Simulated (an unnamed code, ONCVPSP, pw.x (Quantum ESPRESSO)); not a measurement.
**osmium: does the ONCV potential hold in the solid?**

* Element: osmium
* Generator: ONCVPSP 4.0.1
* Type: optimised norm-conserving Vanderbilt (ONCV)
* Functional: PBE
* Relativity: scalar-relativistic
* Frozen core: [Kr] 4d10 4f14
* Valence charge: 16
* Reference configuration: 5s2 5p6 5d6 6s1.5 6p0.5
* Partial waves: 5s+6s: rc 1.90 bohr, ncon 4, nbas 9, qcut 5.2 1/bohr, 2 projectors; 5p+6p: rc 2.35 bohr, ncon 5, nbas 8, qcut 6.6 1/bohr, 2 projectors; 5d: rc 1.85 bohr, ncon 4, nbas 9, qcut 7.4 1/bohr, 2 projectors, debl 0.9 Ha
* Local potential: polynomial inside 1.15 bohr (lpopt 5, dvloc0 0 Ha)
* Core correction: Teter function, fcfact 5.25, rcfact 1.75

Atomic tests: cutoffs needed: 17 Ha and 21 Ha (the cutoffs (Ha) at which the residual kinetic energy of the hardest occupied pseudo-wave falls to 1 and 0.1 mHa per electron); ghost test: no bound ghost flagged; GHOST(+) flagged for s at 64.3 eV; largest excitation error: -45 meV (all-electron minus pseudo) for 5s2 5p6 5d6 6s0 6p0, out of 4 test configurations.

Crystal test: sc Os in pw.x 7.5, no spin, 13³ k-points, Fermi–Dirac smearing 0.01 Ry, cutoffs 50/200 Ry. The reference is all-electron LAPW (unnamed code) with the same functional, mesh and smearing; V0 and B0 come from Birch–Murnaghan fits to the pressures at five volumes. Errors are pseudo minus all-electron; Δ is the rms difference of the E(V) curves that follow from these fits, minima aligned, over ±6 % about the mean V0. Mesh and smearing are coarse, so the numbers serve the comparison and aren't converged zero-temperature values; the lattice is a test structure that the element need not adopt.

All-electron: a0 = 2.558 Å (V0 = 16.75 Å³/atom), B0 = 267.5 GPa.

How far does the potential miss the all-electron equation of state?

mean pressure error (GPa): -3.11; a0 (Å): 2.549; a0 error (%): -0.39; B0 error (%): +0.5; Δ (meV/atom): 11.5.

```
V (Å³/atom)  P all-electron (GPa)  P pseudo (GPa)
     15.904                 15.62           11.80
     16.322                  7.31            3.90
     16.741                  0.11           -2.96
     17.160                 -6.14           -8.90
     17.578                -11.55          -14.05
```

At the middle volume, how do free energy and pressure move when the wave cutoff is lowered (ecutrho kept at four times it)?

```csv
cutoff (Ry),shift of F (meV/atom),shift of P (GPa)
22,+4551.2,-174.46
30,+537.9,-28.55
40,+27.4,-2.03
```

The run at the middle volume (84 k-points, 7 iterations) took about 7.6 s on one core of a shared host (Intel(R) Xeon(R) Platinum 8488C, 192 threads, 744 GiB, load 23).
